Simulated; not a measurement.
Computed with an electronic-structure code, DFT PBE, scalar-relativistic, plane waves, PAW. All cells share a 420 eV cutoff and Γ-centred k meshes spaced about 0.3 Å⁻¹ or finer (0.25 for metals, 2π included). No spin polarisation.

All energies are static (0 K, no zero-point motion).

Compare these two cells of MgReP3, each relaxed at this level.

A.

```yaml
crystal:
  lattice:
    - [2.73148, 1.57702, 7.24860]
    - [-2.73148, 1.57702, 7.24860]
    - [0.00000, -3.15404, 7.24860]
  atoms:
    - { symbol: Mg, position: [0.84196, 0.84196, 0.84196] }
    - { symbol: Mg, position: [0.15804, 0.15804, 0.15804] }
    - { symbol: Re, position: [0.50000, 0.50000, 0.50000] }
    - { symbol: Re, position: [0.00000, 0.00000, 0.00000] }
    - { symbol: P, position: [0.26602, 0.65821, 0.26602] }
    - { symbol: P, position: [0.26602, 0.26602, 0.65821] }
    - { symbol: P, position: [0.65821, 0.26602, 0.26602] }
    - { symbol: P, position: [0.73398, 0.34180, 0.73398] }
    - { symbol: P, position: [0.34180, 0.73398, 0.73398] }
    - { symbol: P, position: [0.73398, 0.73398, 0.34180] }
```

B.

```yaml
crystal:
  lattice:
    - [2.74743, 1.58623, 3.52360]
    - [-2.74743, 1.58623, 3.52360]
    - [0.00000, -3.17246, 3.52360]
  atoms:
    - { symbol: Mg, position: [0.11613, 0.11613, 0.11613] }
    - { symbol: Re, position: [0.43289, 0.43289, 0.43289] }
    - { symbol: P, position: [0.50740, 0.90709, 0.50740] }
    - { symbol: P, position: [0.90709, 0.50740, 0.50740] }
    - { symbol: P, position: [0.50740, 0.50740, 0.90709] }
```

Problem. Which would you expect to be lower, and how large is the difference?

Solution. B is lower, by 143 meV/atom. A has space group R-3m (No. 166), 18.7 Å³/atom and no gap on its mesh; B has space group R3m (No. 160), 18.4 Å³/atom and no gap. Counting P atoms around Mg and Re (those within 1.25 times the shortest such distance or 1.15 times the sum of covalent radii; a plus sign parts nearer from farther groups), A has Mg 3, Re 6 and B has Mg 3+6, Re 3+3. A and B both hold P–P units of three or more atoms. Both come from trial cells of a structure search.

Spin–orbit coupling, which can matter for Re, is left out. Trial moments fell under 0.15 μB along the way in R-3m and R3m; another start might hold them. With atoms moved at random, B came back, yet its phonons dip to 13i cm⁻¹, so its stability is open. Other cells relaxed within their symmetry can be saddle points.

Wall time of the runs, where recorded: PBE single point (2 runs, 5 to 10 atoms), 29 to 73 s each on one thread; PBE cell relaxation (2 runs, 5 to 10 atoms), 47 to 89 s each on one thread; PBE phonon run, 3.4 min on 3 threads. They ran on Arm Neoverse V1. Launch command of the longest: `dft run input.yaml --threads 3 --pin off --max-ram 7680MiB --backend cpu --events-out ev --progress --plain --runs-dir out`. Each time covers all that its run computed. The hosts were shared, and the program was a development build.
